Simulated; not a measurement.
This script drives the program's Python interface.

`prototypes_zros3.py`:
```python
"""ZrOs3 on common prototypes, each relaxed."""

import dft
import numpy as np
import pandas as pd
import spglib

SCF_TOL = 1e-07
CUTOFF_EV = 500
KSPACING = 0.27
FILLING = "fermi_dirac"
WIDTH_EV = 0.05


def reo3(A, B, a):
    return (
        dft.Lattice.cubic(a)
        .space_group(221)
        .atom(A, (0, 0, 0))
        .atom(B, (0.5, 0, 0))
    )


def fe3al(first, second, a):
    return (
        dft.Lattice.fcc(a)
        .space_group(225)
        .atom(first, (0, 0, 0))
        .atom(second, (0.5, 0.5, 0.5))
        .atom(second, (0.25, 0.25, 0.25))
        .primitive()
    )


def cu3au(A, B, a):
    return (
        dft.Lattice.cubic(a)
        .space_group(221)
        .atom(A, (0, 0, 0))
        .atom(B, (0, 0.5, 0.5))
    )


def run_phase(name, crystal):
    calc = crystal.calculation()
    calc = calc.functional(dft.Functional.LDA)
    calc = calc.scf(tolerance=SCF_TOL).basis(CUTOFF_EV)
    calc = calc.kpoints(spacing=KSPACING)
    calc = calc.occupations(FILLING, width=WIDTH_EV)
    calc = calc.stress()
    calc = calc.band_table()
    calc = calc.relax(force_tolerance=0.01, cell=True)
    return calc.run()

def relaxed_twice(name, crystal):
    # the second pass draws mesh and plane waves anew for the relaxed cell
    first = run_phase(name, crystal)
    again = dft.Crystal(lattice=dft.Lattice.of(first.lattice.cell_ang))
    for site in first.report["lattice"]["sites"]:
        again = again.atom(site["symbol"], site["position_frac"])
    return run_phase(name, again)


def pressure_gpa(outcome):
    return float(np.trace(outcome.report["stress_gpa"]) / 3)


def volume_per_atom(outcome):
    return abs(np.linalg.det(outcome.lattice.cell_ang)) / len(outcome.lattice.sites)


def space_group(outcome):
    sites = outcome.report["lattice"]["sites"]
    kinds = sorted({site["symbol"] for site in sites})
    cell = (outcome.lattice.cell_ang, [site["position_frac"] for site in sites], [kinds.index(site["symbol"]) for site in sites])
    return spglib.get_spacegroup(cell, symprec=0.01)

# starting lattice constants are rough guesses; the relaxation finds the rest
phases = {}
phases["ReO3"] = reo3("Zr", "Os", 4.36)
phases["Fe3Al"] = fe3al("Zr", "Os", 6.34)
phases["Cu3Au"] = cu3au("Zr", "Os", 4.0)

done = {}
for name, crystal in phases.items():
    try:
        done[name] = relaxed_twice(name, crystal)
    except dft.NonConvergedError as error:
        print(name, "did not converge:", str(error)[:120])

energy = {name: o.report["energy_sigma0_ev"] / len(o.lattice.sites) for name, o in done.items()}
lowest = min(energy.values())
rows = [(name, len(o.lattice.sites), 1000 * (energy[name] - lowest), pressure_gpa(o), volume_per_atom(o), space_group(o)) for name, o in done.items()]
rows.sort(key=lambda row: row[2])
print(pd.DataFrame(rows, columns=["phase", "atoms", "dE (meV/atom)", "P (GPa)", "V (A^3/atom)", "space group"]).round(4).to_string(index=False))
print("lowest in energy:", rows[0][0])
```

It is started by `python prototypes_zros3.py`. Estimate its wall time and peak memory on 1 thread of Arm Neoverse V2 (shared host).

It took about 78 s, with a peak of 0.52 GiB, for 6 runs of the engine.

```console
$ python prototypes_zros3.py
DeckWarning: relax.cell: scf.convergence.dr2_threshold = 1e-7 eV (the SCF's general default) is looser than the 4e-10 eV advised for a relaxation that steers and ends on the stress (1e-10 eV for each atom of the cell: 4). What an SCF threshold leaves in a [...]
phase  atoms  dE (meV/atom)  P (GPa)  V (A^3/atom) space group
Cu3Au      4         0.0000  -0.0122       15.0838 Pm-3m (221)
Fe3Al      4       391.3836  -0.0050       15.3207 Fm-3m (225)
 ReO3      4      3806.2748  -0.0026       26.5371 Pm-3m (221)
lowest in energy: Cu3Au
```
(Warnings from the package without file and line, shortened.)

Caveats:
- For the metals among these phases the mesh is modest: differences between phases can be off by up to 40 meV an atom.
- Pressure is positive in compression.
- Spin-orbit coupling, which matters for elements this heavy, is left out.
- The cells are built on prototypes, so most aren't the phase found in nature. Rows bear the name of their start, and a relaxation keeps or raises the symmetry. Differences under about 40 meV an atom lie within the error of mesh and functional.

(Lines on the test bed's own set-up are left out of the output.)
